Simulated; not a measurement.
The calculation used DFT PBE, scalar-relativistic, plane waves, PAW. All cells share a 420 eV cutoff and Γ-centred k meshes spaced at most about 0.3 Å⁻¹ (about 0.25 or finer for metals, 2π included). No spin polarisation.

Each guess is relaxed in cell and atoms at zero pressure, on a coarse mesh first where it starts far from rest and then on a converged one. The steps can't lower the symmetry of the start, but it can rise. Energies are static (0 K, no zero-point motion).

Two unrelaxed guesses for LiZr2N2:

A.

```yaml
crystal:
  lattice:
    - [3.82040, 0.00000, 0.00000]
    - [0.00000, 3.82040, 0.00000]
    - [0.00000, 0.00000, 5.01167]
  atoms:
    - { symbol: Li, position: [0.00000, 0.00000, 0.86564] }
    - { symbol: Zr, position: [0.50000, 0.00000, 0.51006] }
    - { symbol: Zr, position: [0.00000, 0.50000, 0.51006] }
    - { symbol: N, position: [0.50000, 0.00000, 0.00112] }
    - { symbol: N, position: [0.00000, 0.50000, 0.00112] }
```

B.

```yaml
crystal:
  lattice:
    - [-1.88126, 1.88126, 4.68783]
    - [1.88126, -1.88126, 4.68783]
    - [1.88126, 1.88126, -4.68783]
  atoms:
    - { symbol: Li, position: [0.00000, 0.00000, 0.00000] }
    - { symbol: Zr, position: [0.37549, 0.37549, 0.00000] }
    - { symbol: Zr, position: [0.62451, 0.62451, 0.00000] }
    - { symbol: N, position: [0.75000, 0.25000, 0.50000] }
    - { symbol: N, position: [0.25000, 0.75000, 0.50000] }
```

Question: Do they relax into the same structure? If not, which is lower?

Answer: No. B ends lower, by 1.11 eV/atom. A: P4mm at 14.6 Å³/atom → P4/mmm at 17.6 Å³/atom; B: I4/mmm at 13.3 Å³/atom → I4/mmm at 16.2 Å³/atom. Counting N atoms around Li and Zr (those within 1.25 times the shortest such distance or 1.15 times the sum of covalent radii; the shortest distance is added where it is long for a bond), the end of A has Li 4, Zr 2 and the end of B has Li 8 from 3.3 Å, Zr 4. End of A. Conventional cell: a = 4.629 Å, c = 4.109 Å. Li is surrounded by 4 N at 2.31 Å and 8 Zr at 3.10 Å; Zr has 2 N at 2.05 Å and 4 Li at 3.10 Å; N has 2 Zr at 2.05 Å and 2 Li at 2.31 Å. End of B. Conventional cell: a = 3.953 Å, c = 10.343 Å. Li is surrounded by 8 N at 3.25 Å and 10 Zr at 3.30–3.43 Å; Zr is surrounded by 4 N at 2.15 Å, 4 Zr at 3.26 Å and 5 Li at 3.30–3.43 Å; N has 4 Zr at 2.15 Å, 4 N at 2.80 Å and 4 Li at 3.25 Å.

Ends held by symmetry can be saddle points. Neither end is the lowest form computed: that has space group R-3m (No. 166) and lies 20 meV/atom below the better end. A magnetic state wasn't ruled out in cells without spin, among them I4/mmm, P4/mmm. Some candidate types were left out of the draw beforehand, so a known form may be missing.
